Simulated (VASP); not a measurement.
# TiO (P4/mmm) in VASP: further runs, part 2 of 2

VASP 6.6.1. The steps go on from the part before.

## (3) Relaxation of cell and atoms, AM05

INCAR reads:

```
PREC     = Accurate       # precision mode
ENCUT    = 600            # plane-wave cutoff, eV
EDIFF    = 1E-6           # SCF threshold, eV
ISMEAR   = -1             # smearing method
SIGMA    = 0.05           # smearing width, eV
LREAL    = F              # projectors in reciprocal space
LASPH    = T              # aspherical terms in the spheres
NELM     = 60             # most SCF steps
ALGO     = Normal         # electronic algorithm
ISIF     = 3              # what is computed and relaxed
LWAVE    = F              # write WAVECAR
LCHARG   = F              # write CHGCAR
GGA      = AM             # functional
IBRION   = 2              # ionic algorithm
NSW      = 40             # ionic steps
EDIFFG   = -0.01          # ionic threshold
```

KPOINTS reads:

```
regular mesh
0
Gamma
  9 9 7
```

POSCAR reads:

```
TiO
1.0
    3.0093900000      0.0000000000      0.0000000000
    0.0000000000      3.0093900000      0.0000000000
    0.0000000000      0.0000000000      3.6804200000
Ti O
1 1
Direct
    0.0000000000      0.0000000000      0.0000000000
    0.0000000000      0.0000000000      0.5000000000
```

Potentials or basis: VASP PAW PBE potentials, release 64 (Ti_sv, O).

On the command line:

```bash
$ cat potpaw_PBE.64/Ti_sv/POTCAR potpaw_PBE.64/O/POTCAR > POTCAR
$ mpirun -np 1 vasp_std > vasp.out
```

OUTCAR:

```text
PREC = Accurate
   ENCUT = 600
   EDIFF = 1E-6
   ISMEAR = -1
   LREAL = F
   LASPH = T
   NELM = 60
   ISIF = 3
   GGA = AM
   IBRION = 2
   NSW = 40
   EDIFFG = -0.01

 ion  position               nearest neighbor table
   1  0.000  0.000  0.000-   2 1.84   2 1.84
   2  0.000  0.000  0.500-   1 1.84   1 1.84

  LATTYP: Found a simple tetragonal cell.
 ALAT       =     3.0093900000
 C/A-ratio  =     1.2229787432

  Lattice vectors:

 A1 = (   3.0093900000,   0.0000000000,   0.0000000000)
 A2 = (   0.0000000000,   3.0093900000,   0.0000000000)
 A3 = (   0.0000000000,   0.0000000000,   3.6804200000)

Analysis of symmetry for initial positions (statically):
=====================================================================
 Subroutine PRICEL returns:
 Original cell was already a primitive cell.

 Routine SETGRP: Setting up the symmetry group for a
 simple tetragonal supercell.

 Subroutine GETGRP returns: Found 16 space group operations
 (whereof 16 operations were pure point group operations)
 out of a pool of 16 trial point group operations.

The static configuration has the point symmetry D_4h.

Analysis of symmetry for dynamics (positions and initial velocities):
=====================================================================
 Subroutine PRICEL returns:
 Original cell was already a primitive cell.

 Routine SETGRP: Setting up the symmetry group for a
 simple tetragonal supercell.

 Subroutine GETGRP returns: Found 16 space group operations
 (whereof 16 operations were pure point group operations)
 out of a pool of 16 trial point group operations.

The dynamic configuration has the point symmetry D_4h.

 Subroutine INISYM returns: Found 16 space group operations
 (whereof 16 operations are pure point group operations),
 and found     1 'primitive' translations

----------------------------------------------------------------------------------------

                                     Primitive cell

[... 124 lines left out ...]
  volume of cell :       33.33
 maximum number of plane-waves:      1128
   NGX = 13   NGY = 13   NGZ = 15

--------------------------------------- Ionic step        1  -------------------------------------------

 number of electron      17.9999994 magnetization

 Free energy of the ion-electron system (eV)
  ---------------------------------------------------
  ext. energy  EPLUGINS =         0.00000000
  ---------------------------------------------------
  free energy    TOTEN  =       -16.04603501 eV

  energy without entropy =      -16.03222955  energy(sigma->0) =      -16.03913228

------------------------ aborting loop because EDIFF is reached ----------------------------------------

  FORCE on cell =-STRESS in cart. coord.  units (eV):
  Direction    XX          YY          ZZ          XY          YZ          ZX
  --------------------------------------------------------------------------------------
  -------------------------------------------------------------------------------------
  Total       -0.3555665     -0.3555665     -1.2098501      0.0000000     -0.0000000      0.0000000
  in kB      -17.0913782    -17.0913782    -58.1550992      0.0000000     -0.0000000      0.0000000
  external PRESSURE =     -30.7792852 kB  Pullay stress =       0.0000000 kB
[... 95 lines left out ...]
--------------------------------------- Ionic step        4  -------------------------------------------

 number of electron      17.9999995 magnetization

 E-fermi :   3.8442     XC(G=0):  -9.9352

 val. band max:        3.8424431658   @ k =   0.3333   0.2222   0.1429
 cond. band min:       3.8798537929   @ k =   0.4444   0.2222   0.2857
 fundamental gap:      0.0374106271
 Fermi energy:         3.8441906323

 k-point     1 :       0.0000    0.0000    0.0000
  band No.  band energies     occupation
      1     -52.9765      2.00000
      2     -29.4831      2.00000
      3     -29.2606      2.00000
      4     -29.2606      2.00000
      5     -14.4323      2.00000
      6       1.1261      2.00000
      7       1.1567      2.00000
      8       1.9236      2.00000
      9       1.9236      2.00000
     10       3.2996      1.99996
     11       5.7831      0.00000
     12       5.7831      0.00000
     13       6.2541      0.00000
[... 439 lines left out ...]
--------------------------------------- Ionic step        6  -------------------------------------------

 number of electron      17.9999991 magnetization

 Free energy of the ion-electron system (eV)
  ---------------------------------------------------
  ext. energy  EPLUGINS =         0.00000000
  ---------------------------------------------------
  free energy    TOTEN  =       -16.05629198 eV

  energy without entropy =      -16.04241728  energy(sigma->0) =      -16.04935463

 E-fermi :   4.0398     XC(G=0): -10.0965

 val. band max:        3.9300956384   @ k =   0.3333   0.2222   0.4286
 cond. band min:       4.0538005774   @ k =   0.3333   0.2222   0.1429
 fundamental gap:      0.1237049389
 Fermi energy:         4.0398478285

 k-point     1 :       0.0000    0.0000    0.0000
  band No.  band energies     occupation
      1     -52.7046      2.00000
      2     -29.2091      2.00000
      3     -28.9684      2.00000
      4     -28.9684      2.00000
      5     -14.1998      2.00000
      6       1.2865      2.00000
      7       1.3809      2.00000
      8       2.2599      2.00000
      9       2.2599      2.00000
     10       3.4668      1.99998
     11       6.1015      0.00000
     12       6.1015      0.00000
     13       6.6108      0.00000
[... 397 lines left out ...]
  FREE ENERGIE OF THE ION-ELECTRON SYSTEM (eV)
  ---------------------------------------------------
  free  energy   TOTEN  =       -16.0562919809 eV

  energy  without entropy=      -16.0424172780  energy(sigma->0) =      -16.04935463

 reached required accuracy - stopping structural energy minimisation
```

CONTCAR:

```text
TiO
   1.00000000000000
     2.9552717824746151    0.0000000000000000    0.0000000000000000
     0.0000000000000000    2.9552717824746151    0.0000000000000000
    -0.0000000000000000    0.0000000000000000    3.6565361776839773
  Ti              O
     1     1
Direct
     0.0000000000000000    0.0000000000000000    0.0000000000000000
     0.0000000000000000    0.0000000000000000    0.5000000000000000

  0.00000000E+00  0.00000000E+00  0.00000000E+00
  0.00000000E+00  0.00000000E+00  0.00000000E+00
```

Run time: 44 s. Hardware: 1 thread of Intel Xeon 6975P-C (Granite Rapids), shared host; peak memory 0.17 GiB.

Results:

* Free energy: -16.0563 eV
* Relaxed volume: 15.97 Å³/atom
* Relaxed cell: a = 2.955 Å, b = 2.955 Å, c = 3.657 Å, α = 90.00°, β = 90.00°, γ = 90.00°
* Space group after relaxing (to 0.05 Å): P4/mmm (No. 123)
* Energy gained by relaxing: 5.1 meV/atom
* Ionic steps: 6
* Pressure after relaxing: 0.0 GPa
* Band gap on the k mesh: none (metal or under the smearing width)

The path:
```tsv
step	energy change (eV)	largest force (eV/Å)	pressure (GPa)	volume (Å³)
1	0.0000	0.0000	-3.08	33.33
2	0.0456	0.0000	7.35	31.81
3	-0.0052	0.0000	-0.80	32.95
4	-0.0052	0.0000	-0.75	32.94
5	-0.0090	0.0000	-0.41	32.46
6	-0.0103	0.0000	0.02	31.93
```

Final structure:
```
Ti O
1.0
     2.95527    0.00000    0.00000
     0.00000    2.95527    0.00000
     0.00000    0.00000    3.65654
Ti O
1 1
Cartesian
  0.0000 0.0000 0.0000
  0.0000 0.0000 1.8283
```

Caveat: the PAW data sets were made with another functional, which shifts forces and pressure a little; semilocal functionals often make such compounds metallic where correlation or magnetic order opens a gap, which also shifts bond lengths.

## (4) Relaxation of cell and atoms, PW91

INCAR: that of step 3 with these lines changed.

```diff
@@ -12,3 +12,3 @@
 LCHARG   = F              # write CHGCAR
-GGA      = AM             # functional
+GGA      = 91             # functional
 IBRION   = 2              # ionic algorithm
```

KPOINTS is that of step 3.

POSCAR is that of step 3.

Potentials or basis: VASP PAW PBE potentials, release 64 (Ti_sv, O).

On the command line:

```bash
$ cat potpaw_PBE.64/Ti_sv/POTCAR potpaw_PBE.64/O/POTCAR > POTCAR
$ mpirun -np 1 vasp_std > vasp.out
```

OUTCAR:

```text
PREC = Accurate
   ENCUT = 600
   EDIFF = 1E-6
   ISMEAR = -1
   LREAL = F
   LASPH = T
   NELM = 60
   ISIF = 3
   GGA = 91
   IBRION = 2
   NSW = 40
   EDIFFG = -0.01

 ion  position               nearest neighbor table
   1  0.000  0.000  0.000-   2 1.84   2 1.84
   2  0.000  0.000  0.500-   1 1.84   1 1.84

  LATTYP: Found a simple tetragonal cell.
 ALAT       =     3.0093900000
 C/A-ratio  =     1.2229787432

  Lattice vectors:

 A1 = (   3.0093900000,   0.0000000000,   0.0000000000)
 A2 = (   0.0000000000,   3.0093900000,   0.0000000000)
 A3 = (   0.0000000000,   0.0000000000,   3.6804200000)

Analysis of symmetry for initial positions (statically):
=====================================================================
 Subroutine PRICEL returns:
 Original cell was already a primitive cell.

 Routine SETGRP: Setting up the symmetry group for a
 simple tetragonal supercell.

 Subroutine GETGRP returns: Found 16 space group operations
 (whereof 16 operations were pure point group operations)
 out of a pool of 16 trial point group operations.

The static configuration has the point symmetry D_4h.

Analysis of symmetry for dynamics (positions and initial velocities):
=====================================================================
 Subroutine PRICEL returns:
 Original cell was already a primitive cell.

 Routine SETGRP: Setting up the symmetry group for a
 simple tetragonal supercell.

 Subroutine GETGRP returns: Found 16 space group operations
 (whereof 16 operations were pure point group operations)
 out of a pool of 16 trial point group operations.

The dynamic configuration has the point symmetry D_4h.

 Subroutine INISYM returns: Found 16 space group operations
 (whereof 16 operations are pure point group operations),
 and found     1 'primitive' translations

----------------------------------------------------------------------------------------

                                     Primitive cell

[... 134 lines left out ...]
  ext. energy  EPLUGINS =         0.00000000
  ---------------------------------------------------
  free energy    TOTEN  =       -15.85908725 eV

  energy without entropy =      -15.84517210  energy(sigma->0) =      -15.85212967

------------------------ aborting loop because EDIFF is reached ----------------------------------------

  FORCE on cell =-STRESS in cart. coord.  units (eV):
  Direction    XX          YY          ZZ          XY          YZ          ZX
  --------------------------------------------------------------------------------------
  -------------------------------------------------------------------------------------
  Total       -0.0523780     -0.0523780      0.1358257      0.0000000     -0.0000000      0.0000000
  in kB       -2.5177058     -2.5177058      6.5288731      0.0000000     -0.0000000      0.0000000
  external PRESSURE =       0.4978205 kB  Pullay stress =       0.0000000 kB
[... 131 lines left out ...]
--------------------------------------- Ionic step        5  -------------------------------------------

 number of electron      17.9999992 magnetization

 Free energy of the ion-electron system (eV)
  ---------------------------------------------------
  ext. energy  EPLUGINS =         0.00000000
  ---------------------------------------------------
  free energy    TOTEN  =       -15.85927236 eV

  energy without entropy =      -15.84535343  energy(sigma->0) =      -15.85231290

 E-fermi :   3.7426     XC(G=0):  -9.8614

 val. band max:        3.7272311517   @ k =   0.2222   0.2222   0.0000
 cond. band min:       3.7597105429   @ k =   0.3333   0.2222   0.1429
 fundamental gap:      0.0324793913
 Fermi energy:         3.7425801094

 k-point     1 :       0.0000    0.0000    0.0000
  band No.  band energies     occupation
      1     -53.2336      2.00000
      2     -29.6358      2.00000
      3     -29.4691      2.00000
      4     -29.4691      2.00000
      5     -14.4898      2.00000
      6       1.0550      2.00000
      7       1.0637      2.00000
      8       1.9484      2.00000
      9       1.9484      2.00000
     10       3.1679      1.99998
     11       5.7373      0.00000
     12       5.7373      0.00000
     13       6.1333      0.00000
[... 354 lines left out ...]
  band No.  band energies     occupation
      1     -53.2034      2.00000
      2     -29.7078      2.00000
      3     -29.6360      2.00000
      4     -29.4763      2.00000
      5     -13.9917      2.00000
      6      -0.4554      2.00000
      7       0.5818      2.00000
      8       1.5789      2.00000
      9       3.5196      1.97713
     10       4.4570      0.00000
     11       4.9886      0.00000
     12       6.1263      0.00000
     13       6.9855      0.00000

 [... further k-points ...]

------------------------ aborting loop because EDIFF is reached ----------------------------------------

  FORCE on cell =-STRESS in cart. coord.  units (eV):
  Direction    XX          YY          ZZ          XY          YZ          ZX
  --------------------------------------------------------------------------------------
  -------------------------------------------------------------------------------------
  Total        0.0035923      0.0035923     -0.0065867      0.0000000     -0.0000000     -0.0000000
  in kB        0.1735440      0.1735440     -0.3182032      0.0000000     -0.0000000     -0.0000000
  external PRESSURE =       0.0096283 kB  Pullay stress =       0.0000000 kB
[... 17 lines left out ...]
  FREE ENERGIE OF THE ION-ELECTRON SYSTEM (eV)
  ---------------------------------------------------
  free  energy   TOTEN  =       -15.8592723642 eV

  energy  without entropy=      -15.8453534270  energy(sigma->0) =      -15.85231290

 reached required accuracy - stopping structural energy minimisation
```

OSZICAR:

```text
N       E                     dE             d eps       ncg     rms          rms(c)
DAV:   1     0.187885812047E+03    0.18789E+03   -0.10402E+04  1560   0.168E+03
DAV:   2     0.715476344430E+00   -0.18717E+03   -0.17943E+03  1693   0.418E+02
DAV:   3    -0.199152255979E+02   -0.20631E+02   -0.20260E+02  2205   0.136E+02
[... 39 lines left out ...]
DAV:   3    -0.158592297359E+02    0.19054E-03   -0.13063E-03  2152   0.328E-01    0.384E-02
DAV:   4    -0.158592459519E+02   -0.16216E-04   -0.17596E-04  1923   0.129E-01    0.166E-02
DAV:   5    -0.158592576202E+02   -0.11668E-04   -0.30548E-05  2122   0.473E-02    0.183E-02
DAV:   6    -0.158592719771E+02   -0.14357E-04   -0.38901E-05  2280   0.386E-02    0.106E-02
DAV:   7    -0.158592723642E+02   -0.38704E-06   -0.41824E-06  1758   0.231E-02
   5 F= -.15859272E+02 E0= -.15852313E+02  d E =-.103355E-03
```

CONTCAR:

```text
TiO
   1.00000000000000
     3.0007657436445117    0.0000000000000000   -0.0000000000000000
     0.0000000000000000    3.0007657436445117    0.0000000000000000
     0.0000000000000000   -0.0000000000000000    3.6830759193925116
  Ti              O
     1     1
Direct
     0.0000000000000000    0.0000000000000000    0.0000000000000000
     1.0000000000000000    0.0000000000000000    0.5000000000000000

  0.00000000E+00  0.00000000E+00  0.00000000E+00
  0.00000000E+00  0.00000000E+00  0.00000000E+00
```

It took 26 s on 1 thread of Intel Xeon 6975P-C (Granite Rapids), shared host; peak memory 0.17 GiB.

Results:

- Free energy: -15.8593 eV
- Relaxed volume: 16.58 Å³/atom
- Relaxed cell: a = 3.001 Å, b = 3.001 Å, c = 3.683 Å, α = 90.00°, β = 90.00°, γ = 90.00°
- Space group after relaxing (to 0.05 Å): P4/mmm (No. 123)
- Energy gained by relaxing: 0.1 meV/atom
- Ionic steps: 5
- Pressure after relaxing: 0.0 GPa
- Band gap on the k mesh: none (metal or under the smearing width)

The path:
```tsv
step	energy change (eV)	largest force (eV/Å)	pressure (GPa)	volume (Å³)
1	0.0000	0.0000	0.05	33.33
2	0.0005	0.0000	-0.84	33.36
3	-0.0001	0.0000	-0.21	33.34
4	-0.0002	0.0000	-0.11	33.26
5	-0.0002	0.0000	0.00	33.16
```

Final structure:
```cif
data_structure
_symmetry_space_group_name_H-M 'P 1'
_symmetry_Int_Tables_number 1
_cell_length_a 3.0008
_cell_length_b 3.0008
_cell_length_c 3.6831
_cell_angle_alpha 90.000
_cell_angle_beta 90.000
_cell_angle_gamma 90.000
_cell_volume 33.16
loop_
_atom_site_label
_atom_site_type_symbol
_atom_site_fract_x
_atom_site_fract_y
_atom_site_fract_z
_atom_site_occupancy
Ti1 Ti 0.00000 0.00000 0.00000 1
O1 O 0.00000 0.00000 0.50000 1
```

Caveat: the PAW data sets were made with another functional, which shifts forces and pressure a little; semilocal functionals often make such compounds metallic where correlation or magnetic order opens a gap, which also shifts bond lengths.

## (5) Overview

```tsv
level	gap on the mesh (eV)	pressure (GPa)	relaxed volume (Å³/atom)
BLYP	none	0.0	17.50
AM05	none	0.0	15.97
PW91	none	0.0	16.58
```

Alike in all rows: task relaxation of cell and atoms; potentials or basis VASP PAW PBE potentials, release 64 (Ti_sv, O); no spin polarisation; cell relaxed; k mesh 9 × 9 × 7; cutoff (eV) 600; smearing fermi-dirac 0.05 eV.

Caveats: the PAW data sets were made with another functional, which shifts forces and pressure a little; semilocal functionals often make such compounds metallic where correlation or magnetic order opens a gap, which also shifts bond lengths.

Total energies depend on the potentials used, so only differences within one code and one set of settings carry meaning.
